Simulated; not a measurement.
## Polymorphs of Yb2TiZnC2

Method: DFT PBE, scalar-relativistic, plane waves, PAW. All cells share a 420 eV cutoff and Γ-centred k meshes spaced at most about 0.3 Å⁻¹ (about 0.25 or finer for metals, 2π included). No spin polarisation.

The zero of energy is the elements' standard structures at the same level; no fitted shifts are applied.

Temperature and zero-point effects are left out. Only the structures computed here compete, so a lower one can exist. The reference form of C is held partly by dispersion forces, which this level lacks. The 4f shell of Yb is treated without a Hubbard U.

Invented guesses were relaxed alike, and ends that match in structure were merged. ΔE counts from the first row. Coordination counts C atoms around Ti, Yb and Zn (those within 1.25 times the shortest such distance or 1.15 times the sum of covalent radii; a plus sign parts nearer from farther groups; the shortest distance is added where it is long for a bond).

```csv
#,reached from,type and space group,atoms,Å³/atom,coordination,ΔE (meV/atom),gap on mesh (eV)
1,LiYCu2P2 type (P-3m1),P-3m1 (No. 164),6,16.3,"Yb 3, Ti 6, Zn 6+6 from 4.5 Å",0,0.00
2,PrSi2Mo2C type (P4/mmm),P4/mmm (No. 123),6,18.2,"Yb 4, Ti 4, Zn 8 from 3.9 Å",164,0.00
3,random cell,P4/mmm (No. 123),6,16.6,"Yb 4, Ti 2, Zn 2",262,0.00
```

The lowest: Space group P-3m1 (No. 164), trigonal, a = 3.276 Å, c = 10.517 Å. Around Yb lie 3 C at 2.36 Å, 3 Zn at 3.23 Å, 3 Ti at 3.25 Å and 6 Yb at 3.28 Å; around Ti lie 6 C at 2.25 Å, 6 Yb at 3.25 Å and 6 Ti at 3.28 Å; Zn is surrounded by 6 Yb at 3.23 Å and 6 Zn at 3.28 Å; around C lie 3 Ti at 2.25 Å and 3 Yb at 2.36 Å. Its energy over the elements is −0.16 eV/atom. It lies below the elements, which doesn't yet make it stable against other compounds or structures. An observed structure of this formula, if there is one, may be missing.

```cif
data_structure
_symmetry_space_group_name_H-M 'P 1'
_symmetry_Int_Tables_number 1
_cell_length_a 3.2764
_cell_length_b 3.2764
_cell_length_c 10.5167
_cell_angle_alpha 90.000
_cell_angle_beta 90.000
_cell_angle_gamma 120.000
_cell_volume 97.77
loop_
_atom_site_label
_atom_site_type_symbol
_atom_site_fract_x
_atom_site_fract_y
_atom_site_fract_z
_atom_site_occupancy
Yb1 Yb 0.33333 0.66667 0.24889 1
Yb2 Yb 0.66667 0.33333 0.75111 1
Ti1 Ti 0.00000 0.00000 0.50000 1
Zn1 Zn 0.00000 0.00000 0.00000 1
C1 C 0.33333 0.66667 0.61667 1
C2 C 0.66667 0.33333 0.38333 1
```

The second: Space group P4/mmm (No. 123), tetragonal, a = 4.066 Å, c = 6.588 Å. Yb has 4 C at 2.54 Å, 1 Yb at 3.04 Å, 4 Ti at 3.25 Å, 4 Zn at 3.38 Å, 1 Yb at 3.55 Å and 4 Yb at 4.07 Å; Ti is surrounded by 4 C at 2.03 Å, 8 Yb at 3.25 Å and 2 Zn at 3.29 Å; Zn is surrounded by 2 Ti at 3.29 Å and 8 Yb at 3.38 Å; C has 2 Ti at 2.03 Å and 4 Yb at 2.54 Å. Counting C atoms around Ti, Yb and Zn, the first has Yb 3, Ti 6, Zn 6+6 from 4.5 Å and the second has Yb 4, Ti 4, Zn 8 from 3.9 Å. Cells relaxed within their symmetry can be saddle points. Some structure types and database cells were kept out of the candidates from the start, so a known form may be missing.
